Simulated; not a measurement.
# Li3Sb: all-electron results

```xyz
4
Lattice="0.0000 3.2749 3.2749 3.2749 0.0000 3.2749 3.2749 3.2749 0.0000" Properties=species:S:1:pos:R:3 pbc="T T T"
Sb    0.0000    0.0000    0.0000
Li    3.2749    3.2749    3.2749
Li    1.6375    1.6375    1.6375
Li    4.9124    4.9124    4.9124
```

Atoms are numbered in the order listed.

The conventional cell has a = 6.550 Å, b = 6.550 Å, c = 6.550 Å, α = 90.00°, β = 90.00°, γ = 90.00°. Sb (atom 1) is surrounded by 8 Li at 2.84 Å. Li (atom 2) has 8 Li at 2.84 Å as nearest neighbours. Around Li (atom 3) lie 4 Sb at 2.84 Å and 4 Li at 2.84 Å.

The cell was built from the D03 type and relaxed in the same program, and has space group Fm-3m; it needn't be a known or the stable phase.

No spin–orbit coupling, which matters for the heavy atoms here.

All numbers are computed: DFT, PBE, all-electron LAPW, scalar-relativistic; DFT, PBE, PAW with the program's default frozen-core files, scalar-relativistic.

For LAPW: a Γ-centred 11×11×11 k mesh, Fermi–Dirac smearing of 0.05 eV, basis error target 1 meV/atom, no spin polarisation. PAW takes a cutoff of 420 eV at this cell. The runs share mesh, smearing and spin set-up. Values come from LAPW unless marked.

```json
{
  "Band gap": "0.71 eV, indirect from the line K (0.375, 0.375, 0.75)–Γ to X (0.5, 0, 0.5)",
  "Smallest direct gap on the path": "2.29 eV",
  "Löwdin charges (with 0.26 e of the cell spilling out of the atomic basis, so their sizes and signs hang on that basis)": "Sb1 -1.41, Li2 0.57, Li3 0.55 e",
  "Bader charges (from the PAW run)": "Sb1 -2.51, Li2 +0.85, Li3 +0.83 e",
  "Volume per atom": "17.56 Å³",
  "Pressure at this cell": "0.01 GPa"
}
```

Run times: of two timed runs behind this (inputs of 4 atoms), the shorter took 16 s of wall time and the longer 30 s, on one thread of Arm Neoverse V1. Launch command: `dft run input.yaml --threads 1 --pin off --max-ram 3072MiB --backend cpu --events-out ev --progress --plain --runs-dir out`. The hosts were shared, and the program was a development build.
